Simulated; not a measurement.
Structure: SiC, h-MgO type (it has left that coordination), at its r2SCAN minimum. Space group P6_3/mmc (No. 194), hexagonal; a = 3.137 Å, c = 4.933 Å in the conventional setting, 10.51 Å³ an atom. Si has 3 C at 1.81 Å; C has 3 Si at 1.81 Å.

3 runs of a plane-wave code on this cell differ in the functional (and in the settings that go with it). Levels are in eV from each run's valence top; v1 is the last filled band, c1 the first empty one.

Run A, mean stress 0.0 GPa (compression positive):

| point | v5 | v3 | v1 | c1 | c2 | c3 |
| --- | --- | --- | --- | --- | --- | --- |
| Γ | -4.74 | -3.40 | 0.00 | 1.87 | 3.95 | 4.23 |
| M | -9.36 | -6.61 | -4.36 | 0.11 | 3.36 | 4.32 |
| K | -9.31 | -7.01 | -5.42 | 1.94 | 5.90 | 6.12 |

Run B, mean stress -1.2 GPa (compression positive):

| point | v5 | v3 | v1 | c1 | c2 | c3 |
| --- | --- | --- | --- | --- | --- | --- |
| Γ | -4.95 | -3.56 | 0.00 | 2.43 | 4.56 | 4.80 |
| M | -9.88 | -6.92 | -4.52 | 0.55 | 3.94 | 4.80 |
| K | -9.83 | -7.38 | -5.63 | 2.26 | 6.43 | 6.79 |

Run C, mean stress -3.5 GPa (compression positive):

| point | v5 | v3 | v1 | c1 | c2 | c3 |
| --- | --- | --- | --- | --- | --- | --- |
| Γ | -4.42 | -3.16 | 0.00 | 1.52 | 3.66 | 3.82 |
| M | -8.91 | -6.22 | -4.17 | -0.20 | 3.01 | 3.86 |
| K | -8.87 | -6.67 | -5.12 | 1.59 | 5.35 | 5.54 |

**Question.** Match the runs to LDA, r2SCAN, HSE06.

**Answer.** A is r2SCAN, B is HSE06, C is LDA. In order of the gap: LDA none (overlap 0.20), r2SCAN 0.11, HSE06 0.55 eV. The stress vanishes for r2SCAN, which relaxed the cell.

Spin-unpolarised throughout. Whether this structure exists isn't addressed.

The stress of a hybrid is loosely converged in these runs.

Where bands overlap, v1 and c1 are numbered by the electron count and aren't everywhere filled or empty.

Where bands overlap the cell is a metal at that level, and these k meshes limit energies, forces and stress. Overlaps of a few tenths of an eV in semilocal functionals can be an artefact that a hybrid or GW lifts.

The meshes of the hybrids are coarse, so their gaps aren't converged to the digits shown.

Run times: 6 timed runs behind this (inputs of 4 atoms) took 6.5 s to 2.9 min of wall time each (median 45 s), on 2 threads (processor not recorded). For example: LDA single point, 6.5 s; r2SCAN single point, 13 s; r2SCAN relaxation, 76 s; HSE06 single point, 2.9 min. Launch command: `dft run input.yaml --threads 2 --pin off --max-ram 2211MiB --backend cpu --events-out ev --progress --plain --runs-dir out`. Each time covers all that its run computed. The program was a development build.
